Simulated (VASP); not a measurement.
# BeTe: surface energy

BeTe, slab, 18 atoms in the cell. LDA; PAW potentials Te, Be (LDA set).

Crystal: BeTe, F-43m; Vacuum (Å): 12; k-point spacing in the plane (1/Å): 0.35; Face: (1 1 0); Atomic planes: 9; Free planes on each face: all; Starting cell: bulk cell relaxed first with the same functional.

## Input

INCAR.step1:
```
SYSTEM = BeTe
PREC = Accurate
ENCUT = 380
EDIFF = 1E-7
ISMEAR = 0
SIGMA = 0.05
LREAL = .FALSE.
LASPH = .TRUE.
ALGO = Normal
NELM = 120
LWAVE = .FALSE.
LCHARG = .FALSE.
GGA = CA
KPAR = 4
```

INCAR.step3, as INCAR.step1 but for:
```
+ LVHAR = .TRUE.
+ LVACPOTAV = .TRUE.
+ LDIPOL = .TRUE.
+ IDIPOL = 3
+ DIPOL = 0.5 0.5 0.5
+ AMIN = 0.01
+ IBRION = 2
+ NSW = 80
+ EDIFFG = -0.005
+ ISIF = 2
```

KPOINTS.step1:
```
Automatic mesh
0
Gamma
  5 4 27
  0 0 0
```

KPOINTS.step2:
```
Automatic mesh
0
Gamma
  5 4 1
  0 0 0
```

POSCAR.step1:
```
BeTe
1.0
    3.9329393037      0.0000000000      0.0000000000
    0.0000000000      5.5620161033      0.0000000000
    1.9664696519      2.7810080516      1.9664696519
Te Be
1 1
Direct
    0.5000000000      0.7500000000      0.0000000000
    0.0000000000      0.0000000000      0.0000000000
```

POSCAR.step2:
```
BeTe
1.0
    3.9329393037      0.0000000000      0.0000000000
    0.0000000000      5.5620161033      0.0000000000
    0.0000000000      0.0000000000     27.7317572164
Te Be
9 9
Direct
    0.7500000000      0.0000000000      0.2163584497
    0.2500000000      0.5000000000      0.2872688373
    0.7500000000      0.0000000000      0.3581792249
    0.2500000000      0.5000000000      0.4290896124
    0.7500000000      0.0000000000      0.5000000000
    0.2500000000      0.5000000000      0.5709103876
    0.7500000000      0.0000000000      0.6418207751
    0.2500000000      0.5000000000      0.7127311627
    0.7500000000      0.0000000000      0.7836415503
    0.2500000000      0.2500000000      0.2163584497
    0.7500000000      0.7500000000      0.2872688373
    0.2500000000      0.2500000000      0.3581792249
    0.7500000000      0.7500000000      0.4290896124
    0.2500000000      0.2500000000      0.5000000000
    0.7500000000      0.7500000000      0.5709103876
    0.2500000000      0.2500000000      0.6418207751
    0.7500000000      0.7500000000      0.7127311627
    0.2500000000      0.2500000000      0.7836415503
```

Commands (each step's output is kept before the next begins):
```
cat potpaw_LDA.64/Te/POTCAR potpaw_LDA.64/Be/POTCAR > POTCAR
cp INCAR.step1 INCAR
cp KPOINTS.step1 KPOINTS
cp POSCAR.step1 POSCAR
mpirun -np 4 vasp_std > vasp.out
rm WAVECAR CHG
cp KPOINTS.step2 KPOINTS
cp POSCAR.step2 POSCAR
mpirun -np 4 vasp_std > vasp.out
rm WAVECAR CHG
cp INCAR.step3 INCAR
mpirun -np 4 vasp_std > vasp.out
```

## Result

- Surface energy (J/m²): 0.62
- Surface energy, atoms not relaxed (J/m²): 0.97

Ionisation potential: 5.37 eV on both faces.

Electron affinity: 3.71 eV on both faces.

Spacings from the top against the bulk: -9.1 %, +1.2 %, +0.0 %.

Limits: The face is cut as in the bulk; no reconstruction is tried; band edges are those on the mesh, and even and odd meshes hold different points.

VASP 6.6.1 took 1493 s on 4 cores (Intel Xeon 6975P-C (Granite Rapids)), a shared host.
